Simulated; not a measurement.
Is this CrSi₆Mo₂ structure stable?

The cell was found from a structure generator's guess, not taken from experiment.

Level of theory: DFT PBE, scalar-relativistic, plane waves, PAW. Plane waves to 420 eV, a 10×10×10 mesh through Γ for the 9-atom cell and 0.10 eV Gaussian smearing; no spin polarisation.

```cif
data_structure
_symmetry_space_group_name_H-M 'P 1'
_symmetry_Int_Tables_number 1
_cell_length_a 7.7774
_cell_length_b 7.1015
_cell_length_c 4.4921
_cell_angle_alpha 80.872
_cell_angle_beta 64.359
_cell_angle_gamma 34.769
_cell_volume 117.84
loop_
_atom_site_label
_atom_site_type_symbol
_atom_site_fract_x
_atom_site_fract_y
_atom_site_fract_z
_atom_site_occupancy
Cr1 Cr 0.00000 0.00000 0.00000 1
Si1 Si 0.00010 0.32787 0.67213 1
Si2 Si 0.33485 0.66515 0.33485 1
Si3 Si 0.67213 0.99990 0.00010 1
Si4 Si 0.32787 0.00010 0.99990 1
Si5 Si 0.66515 0.33485 0.66515 1
Si6 Si 0.99990 0.67213 0.32787 1
Mo1 Mo 0.66601 0.66601 0.33399 1
Mo2 Mo 0.33399 0.33399 0.66601 1
```

Formation energies are uncorrected and refer to the elements' standard structures at the same level.

Question: These tests were run: energy against the elements; random kick, then relaxation without symmetry; phonons on a 2×2×2 q mesh. What do they show?

Answer:

```csv
test,result
energy against the elements,−0.43 eV/atom
"random kick, then relaxation without symmetry",returns
phonons on a 2×2×2 q mesh,no imaginary mode on the mesh
```

It fails none of these tests. Whether a mixture of other phases lies lower isn't tested here.

Trial moments died out on the coarse mesh, so the last step has no spin; another magnetic start might hold. The kick test ran on a coarse mesh. The run for the phonons used a 10×10×10 k mesh and Fermi–Dirac smearing of 0.15 eV.

Wall times, where recorded: PBE single point (9 atoms), 14 s; PBE cell relaxation (2 runs, 9 atoms), 53 to 78 s each; PBE phonon run, 50 min. They ran on 4 threads of Intel Xeon at 2.7 GHz. Launch command: `dft run input.yaml --threads 4 --pin off --max-ram 8192MiB --backend cpu --events-out ev --progress --plain --runs-dir out`. The times give a sense of scale, and aren't a controlled comparison. The hosts were shared, and the program was a development build.
